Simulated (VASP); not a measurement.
Here is a VASP 6.6.1 calculation.

Contents of POSCAR:

```
ZrPbO3                                  
1.0
    4.1421304503      0.0000000000     -0.0000000000
    0.0000000000      4.1421304503     -0.0000000000
   -0.0000000000     -0.0000000000      4.1421304503
  Pb              Zr              O             
     1     1     3
Direct
     0.0000000000000000    0.0000000000000000    0.0000000000000000
     0.5000000000000000    0.5000000000000000    0.5000000000000000
     0.5000000000000000    0.5000000000000000    0.0000000000000000
     0.0000000000000000    0.5000000000000000    0.5000000000000000
     0.5000000000000000    0.0000000000000000    0.5000000000000000
```

File INCAR.step1:

```
ALGO = Fast
EDIFF = 1E-6
ENCUT = 700
GGA = PS
ISIF = 2
ISMEAR = 0
KPAR = 2
LASPH = T
LCHARG = T
LMAXMIX = 4
LREAL = F
LWAVE = F
NELM = 100
PREC = Accurate
SIGMA = 0.02
```

File KPOINTS.step1:

```
k-points
0
Gamma
  8 8 8
```

INCAR.step2

```
ALGO = Fast
EDIFF = 1E-6
ENCUT = 700
GGA = PS
ICHARG = 11
ISIF = 2
ISMEAR = 0
KPAR = 2
LASPH = T
LCHARG = F
LMAXMIX = 4
LREAL = F
LWAVE = F
NELM = 100
PREC = Accurate
SIGMA = 0.05
```

File KPOINTS.step2:

```
path GXMGRX,MR
15
line-mode
reciprocal
 0.0000000000  0.0000000000  0.0000000000  G
 0.0000000000  0.5000000000  0.0000000000  X

 0.0000000000  0.5000000000  0.0000000000  X
 0.5000000000  0.5000000000  0.0000000000  M

 0.5000000000  0.5000000000  0.0000000000  M
 0.0000000000  0.0000000000  0.0000000000  G

 0.0000000000  0.0000000000  0.0000000000  G
 0.5000000000  0.5000000000  0.5000000000  R

 0.5000000000  0.5000000000  0.5000000000  R
 0.0000000000  0.5000000000  0.0000000000  X

 0.5000000000  0.5000000000  0.0000000000  M
 0.5000000000  0.5000000000  0.5000000000  R
```

Potentials or basis: VASP PAW PBE potentials, release 64 (Pb_d, Zr_sv, O).

Run with:

```sh
$ cat potpaw_PBE.64/Pb_d/POTCAR potpaw_PBE.64/Zr_sv/POTCAR potpaw_PBE.64/O/POTCAR > POTCAR
$ cp INCAR.step1 INCAR
$ cp KPOINTS.step1 KPOINTS
$ mpirun -np 2 vasp_std > vasp.out
$ cp INCAR.step2 INCAR
$ cp KPOINTS.step2 KPOINTS
$ mpirun -np 2 vasp_std > vasp.out
```

Question: What does it give for the band gap on the k mesh?

Answer: 2.34 eV, indirect (least direct gap 2.37 eV).

Question: Predict the band gap along the path.

Answer: 2.33 eV, indirect (least direct gap 2.36 eV).

Levels at the corners of the path, in eV from the valence-band top:
| point | band 19 | band 20 | band 21 | band 22 | band 23 | band 24 | band 25 | band 26 |
| --- | --- | --- | --- | --- | --- | --- | --- | --- |
| Γ | -1.04 | -0.39 | -0.39 | -0.39 | 3.69 | 3.69 | 3.69 | 6.48 |
| X | -1.28 | -0.43 | -0.43 | -0.03 | 2.33 | 3.73 | 5.09 | 5.09 |
| X | -1.28 | -0.43 | -0.43 | -0.03 | 2.33 | 3.73 | 5.09 | 5.09 |
| M | -2.11 | -1.60 | -0.76 | 0.00 | 4.30 | 4.44 | 4.44 | 5.94 |
| M | -2.11 | -1.60 | -0.76 | 0.00 | 4.30 | 4.44 | 4.44 | 5.94 |
| Γ | -1.04 | -0.39 | -0.39 | -0.39 | 3.69 | 3.69 | 3.69 | 6.48 |
| Γ | -1.04 | -0.39 | -0.39 | -0.39 | 3.69 | 3.69 | 3.69 | 6.48 |
| R | -3.55 | -0.03 | -0.03 | -0.03 | 5.68 | 5.68 | 5.68 | 7.28 |
| R | -3.55 | -0.03 | -0.03 | -0.03 | 5.68 | 5.68 | 5.68 | 7.28 |
| X | -1.28 | -0.43 | -0.43 | -0.03 | 2.33 | 3.73 | 5.09 | 5.09 |
| M | -2.11 | -1.60 | -0.76 | 0.00 | 4.30 | 4.44 | 4.44 | 5.94 |
| R | -3.55 | -0.03 | -0.03 | -0.03 | 5.68 | 5.68 | 5.68 | 7.28 |

Caveat: the log is that of the step along the path at fixed density, whose energy, stress, charges and moments have no meaning; spin-orbit coupling is left out, which as a rule narrows the gap of such compounds by several tenths of an eV.

The PBEsol band structure behind this (5 atoms in its input) took 4.1 min of wall time on 2 MPI ranks of Intel Xeon Platinum 8375C (Ice Lake). The host was shared with other jobs.
